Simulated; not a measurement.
Space group I-42m (No. 121). a = 6.077 Å, b = 6.077 Å, c = 12.138 Å, α = 90.00°, β = 90.00°, γ = 90.00°
```csv
atom,site,symmetry,x,y,z
In,2b,-42m,0.5000,0.5000,0.0000
In,4d,-4..,0.5000,0.0000,0.2500
Ga,2a,-42m,0.0000,0.0000,0.0000
As,8i,..m,0.7375,0.7375,0.3799
```

Equation of state of this In$_{3}$GaAs$_{4}$ structure (not necessarily the ground state), with shape and atoms relaxed at each volume where symmetry leaves them free. It has no gap at any of these volumes. The calculation used DFT PBE, scalar-relativistic, plane waves, PAW.

Cutoff 420 eV; k points 8×8×8 on the computed 8-atom cell (Γ-centred); Gaussian smearing, width 0.10 eV; no spin polarisation.

| V (Å³/atom) | E − E(largest V) (meV/atom) | P (GPa) |
| --- | --- | --- |
| 26.336 | 3.70 | 3.66 |
| 27.177 | -10.13 | 1.67 |
| 28.017 | -14.38 | 0.00 |
| 28.858 | -10.58 | -1.41 |
| 29.698 | 0.00 | -2.59 |

Task: Fit a third-order Birch–Murnaghan equation, E = E0 + (9V0B0/16)·[(x − 1)³B0' + (x − 1)²(6 − 4x)] with x = (V0/V)^(2/3), to E(V).

Result: V0 = 28.02 Å³/atom, B0 = 51 GPa, B0' = 4.8.

The cell was found from a proposed guess, not taken from experiment.

Timing: of two of the runs behind this (PBE cell relaxation; inputs of 8 atoms), the shorter took 96 s of wall time and the longer 7.7 min, on one thread of Arm Neoverse V1. Launch command: `dft run input.yaml --threads 1 --pin off --max-ram 2560MiB --backend cpu --events-out ev --progress --plain --runs-dir out`. The hosts were shared, and the program was a development build.
